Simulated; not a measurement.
Computed with an electronic-structure code, DFT PBE, scalar-relativistic, plane waves, PAW. Several structures of Ca2TaO2 were relaxed, and the powder pattern of one of them was computed from 10° to 70° in 2θ (λ = 1.5406 Å; lines under 1 % are left out).

Cu Kα1 powder pattern (kinematic, no thermal factors).
2θ (°) (relative intensity): 14.96 (85), 23.25 (51), 30.19 (8), 31.30 (42), 31.69 (100), 34.86 (19), 44.04 (4), 44.33 (24), 44.85 (25), 45.99 (10), 47.54 (18), 51.12 (14), 55.02 (6), 55.95 (39), 56.68 (13), 59.22 (3), 62.78 (3), 64.90 (15), 65.30 (8), 66.19 (12), 67.42 (6)

Task: Which structure gives it?
A.

```cif
data_structure
_symmetry_space_group_name_H-M 'I4/mmm'
_symmetry_Int_Tables_number 139
_cell_length_a 4.0384
_cell_length_b 4.0384
_cell_length_c 11.8311
_cell_angle_alpha 90.000
_cell_angle_beta 90.000
_cell_angle_gamma 90.000
_cell_volume 192.95
loop_
_atom_site_label
_atom_site_type_symbol
_atom_site_symmetry_multiplicity
_atom_site_Wyckoff_symbol
_atom_site_fract_x
_atom_site_fract_y
_atom_site_fract_z
_atom_site_occupancy
Ca1 Ca 4 e 0.00000 0.00000 0.35605 1
Ta1 Ta 2 a 0.00000 0.00000 0.00000 1
O1 O 4 c 0.00000 0.50000 0.00000 1
```

B.

```cif
data_structure
_symmetry_space_group_name_H-M 'Pmmm'
_symmetry_Int_Tables_number 47
_cell_length_a 3.9179
_cell_length_b 4.0365
_cell_length_c 8.5831
_cell_angle_alpha 90.000
_cell_angle_beta 90.000
_cell_angle_gamma 90.000
_cell_volume 135.74
loop_
_atom_site_label
_atom_site_type_symbol
_atom_site_symmetry_multiplicity
_atom_site_Wyckoff_symbol
_atom_site_fract_x
_atom_site_fract_y
_atom_site_fract_z
_atom_site_occupancy
Ca1 Ca 2 q 0.00000 0.00000 0.21468 1
Ta1 Ta 1 g 0.00000 0.50000 0.50000 1
O1 O 1 c 0.00000 0.00000 0.50000 1
O2 O 1 h 0.50000 0.50000 0.50000 1
```

C.

```cif
data_structure
_symmetry_space_group_name_H-M 'P4/mbm'
_symmetry_Int_Tables_number 127
_cell_length_a 6.6306
_cell_length_b 6.6306
_cell_length_c 3.2903
_cell_angle_alpha 90.000
_cell_angle_beta 90.000
_cell_angle_gamma 90.000
_cell_volume 144.66
loop_
_atom_site_label
_atom_site_type_symbol
_atom_site_symmetry_multiplicity
_atom_site_Wyckoff_symbol
_atom_site_fract_x
_atom_site_fract_y
_atom_site_fract_z
_atom_site_occupancy
Ca1 Ca 4 h 0.15249 0.65249 0.50000 1
Ta1 Ta 2 a 0.00000 0.00000 0.00000 1
O1 O 4 g 0.33152 0.83152 0.00000 1
```

Result: A. Its strongest line, at 2θ = 31.69°, has d = λ/(2 sin θ) = 2.821 Å and is the (1 0 3) reflection of the conventional I4/mmm cell with a = 4.038 Å, c = 11.831 Å. The others have their strongest lines at 10.3° (B); 33.2° (C).

The cells needn't be stable.
